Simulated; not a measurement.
# Al3GaN4: the band gap up the ladder of functionals

An exercise on one series of results from a longer session: the logs are not shown, and one member is left open.

Code: an electronic-structure code. PAW datasets, plane waves. These are computed values for a spin-unpolarised cell that may be hypothetical; none is a measurement.

### The structure to begin with

The cell was relaxed beforehand with r2SCAN.

Space group Amm2 (No. 38), orthorhombic; a = 3.114 Å, b = 6.227 Å, c = 8.798 Å in the conventional setting, 10.66 Å³ an atom. Near Al stand 4 N at 1.89–1.91 Å; near Al stand 4 N at 1.88–1.90 Å; near Ga stand 4 N at 1.93–1.95 Å; near N stand 4 Al at 1.90–1.91 Å; near N stand 3 Al at 1.89 Å and 1 Ga at 1.95 Å.

The structure in full:

```
Al Ga N
1.0
     3.11363    0.00000    0.00000
     0.00000    3.11353    4.39877
     0.00000   -3.11353    4.39877
Al Ga N
3 1 4
Direct
  0.00000 0.00013 0.00013
  0.50000 0.00049 0.49958
  0.50000 0.49958 0.00049
  0.00000 0.49984 0.49984
  0.50000 0.12512 0.12512
  0.00000 0.11691 0.62751
  0.00000 0.62751 0.11691
  0.50000 0.63041 0.63041
```

Set-up of the first run:

input.yaml reads:

```yaml
crystal:
  lattice:
    - [3.113626759, 0.0, 0.0]
    - [0.0, 3.1135281655, 4.398765628]
    - [0.0, -3.1135281655, 4.398765628]
  atoms:
    - { symbol: Al, position: [0.0, 0.0001320867, 0.0001320867] }
    - { symbol: Al, position: [0.5, 0.0004927555, 0.4995782773] }
    - { symbol: Al, position: [0.5, 0.4995782773, 0.0004927555] }
    - { symbol: Ga, position: [0.0, 0.49984383, 0.49984383] }
    - { symbol: "N", position: [0.5, 0.1251205757, 0.1251205757] }
    - { symbol: "N", position: [0.0, 0.116911802, 0.627514033] }
    - { symbol: "N", position: [0.0, 0.627514033, 0.116911802] }
    - { symbol: "N", position: [0.5, 0.6304066397, 0.6304066397] }
kpoints:
  mp_grid: { grid: [8, 6, 6] }
  band_path:
    path:
      - [[0.0, 0.0, 0.0], [0.0, 0.5, 0.5], [0.0, 0.6247482044023, 0.3752517955977]]
      - [[0.0, 0.3752517955977, -0.3752517955977], [0.0, 0.0, 0.0], [0.5, 0.0, 0.0], [0.5, 0.3752517955977, -0.3752517955977]]
      - [[0.5, 0.6247482044023, 0.3752517955977], [0.5, 0.5, 0.5], [0.0, 0.5, 0.5]]
      - [[0.0, 0.0, 0.0], [0.0, 0.5, -5.999274763915e-17], [0.5, 0.5, -5.999274763915e-17], [0.5, 0.0, 0.0], [0.5, 0.5, 0.5]]
    npoints: 10
hamiltonian:
  xc: pbe
scf:
  occupations: { method: fermi_dirac, width: 0.02 }
  n_extra_bands: 6
output:
  forces: true
  stress: true
  eigenvalues: true
  write_density: true
  write_potential: true
  elf: true
  volumetric_format: npy
```

Run with:

```console
$ dft run input.yaml --threads 4 --pin off --max-ram 6451MiB --backend cpu --events-out ev --progress --plain --runs-dir out
```

Steps of the session up to this table: PBE band path; r2SCAN at the same geometry; HSE06; Single point with PBE+SOC; Single point with PBE0.

One of the session's tables, all rows but one given; the rest of the session is left out.

| level | gap (eV) |
| --- | --- |
| PBE | 3.24 |
| r2SCAN | 3.79 |
| HSE06 | ? |
| PBE+SOC | 3.24 |
| PBE0 | 5.13 |

Estimate the missing values for HSE06.

The run gave: gap (eV): 4.40. In the column «gap (eV)» it lies between r2SCAN (3.79) and PBE0 (5.13).

Meshes: PBE 8×6×6, r2SCAN 8×6×6, HSE06 6×4×4, PBE+SOC 8×6×6, PBE0 6×4×4

What this shows: The gap runs from 3.24 eV (PBE+SOC) to 5.13 eV (PBE0). Against HSE06, PBE is short by 1.16 eV, at 73 % of it, and r2SCAN 86 %. PBE0 lies 0.73 eV above HSE06, which differs from it by screening the long-range exchange.

Caveats from the session: Warnings in the runs' records: stress exchange threshold loose, stress scf threshold loose.

Time and hardware: 5 timed runs behind this (inputs of 8 atoms) needed 2.4 to 43 s of wall time each (median 11 s), on 4 threads of AMD EPYC 9R45 (Zen 5). Of these: PBE band structure, 2.4 s; r2SCAN single point, 3.4 s; HSE06 single point, 43 s; PBE0 single point, 43 s. This isn't a like-for-like benchmark. The hosts were shared with other jobs. The program was a development build.
